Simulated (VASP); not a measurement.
MgSe, 4 atoms in the cell. The cell holds a sheet with vacuum, 4 atoms: a = 4.365 Å, b = 4.365 Å, c = 31.413 Å, α = 90.00°, β = 90.00°, γ = 120.00°. The cell was built by a generator and needn't be a form met in nature. The cell isn't the ideal one: relaxed end of: species swapped into a sheet of the double-honeycomb type.

| Property | Result |
| --- | --- |
| Program | VASP 6.6.1 |
| Task | single point |
| Functional | PBE |
| Potentials or basis | VASP PAW PBE potentials, release 64 (Mg, Se) |
| Cutoff | 520 eV |
| k mesh | 6 × 6 × 1 |
| Occupations | gaussian, width 0.02 eV |
| Spin | no spin polarisation |
| Dipole correction | yes |
| Further INCAR settings | ALGO = Normal; EDIFF = 1e-07; NBANDS = 16 |

Potentials or basis: VASP PAW PBE potentials, release 64 (Mg, Se).

The run is started by

```sh
$ cat potpaw_PBE.64/Mg/POTCAR potpaw_PBE.64/Se/POTCAR > POTCAR
$ mpirun -np 1 vasp_std > vasp.out
```

Hardware: 1 thread of Intel(R) Xeon(R) 6975P-C (Granite Rapids) (shared host).

Problem. Estimate the wall time of this run.

Solution. Run time: 76 s on 1 thread of Intel(R) Xeon(R) 6975P-C (Granite Rapids), on a shared host, peak memory 0.52 GiB. Counts: scf iterations 24, k points 7.
